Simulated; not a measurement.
Tl, A15: geometry optimisation

Computed with an electronic-structure code, DFT, LDA (PW92), plane waves (420 eV) with PAW, scalar-relativistic. The PAW files were generated under PBE, with cores re-solved for the functional.

k-point mesh 4×4×4, Fermi-Dirac smearing 0.1 eV, no spin polarisation. Cell and atoms relax.

Starting structure:

```yaml
crystal:
  lattice:
    - [6.0758676049, 0.0, 0.0]
    - [0.0, 6.0758676049, 0.0]
    - [0.0, 0.0, 6.0758676049]
  atoms:
    - { symbol: Tl, position: [0.0, 0.0, 0.0] }
    - { symbol: Tl, position: [0.5, 0.5, 0.5] }
    - { symbol: Tl, position: [0.25, 0.0, 0.5] }
    - { symbol: Tl, position: [0.75, 0.0, 0.5] }
    - { symbol: Tl, position: [0.5, 0.25, 0.0] }
    - { symbol: Tl, position: [0.5, 0.75, 0.0] }
    - { symbol: Tl, position: [0.0, 0.5, 0.25] }
    - { symbol: Tl, position: [0.0, 0.5, 0.75] }
hamiltonian:
  xc: lda
  pseudopotentials:
    kind: paw
    paw:
      Tl: "pseudopotentials/Tl.paw"
basis:
  ecutwfc: 420
  fft_grid_basis: typed
kpoints:
  mp_grid: { grid: [4, 4, 4], shift: [0, 0, 0] }
magnetization:
  spin_polarized: false
scf:
  occupations: { method: fermi_dirac, width: 0.1 }
relax:
  max_steps: 60
  f_tol: 0.01
  cell: {}
```

Task: What cell does the relaxation end in?

Result: Pm-3n with a = 6.045 Å; 27.62 Å³ per atom against 28.04 at the start (-1.5 %).

Task: How much energy does the relaxation gain?

Result: 0.8 meV per atom.

The run behind this (8 atoms in its input) took 20 s of wall time on 2 threads (processor not recorded). The program was a development build.
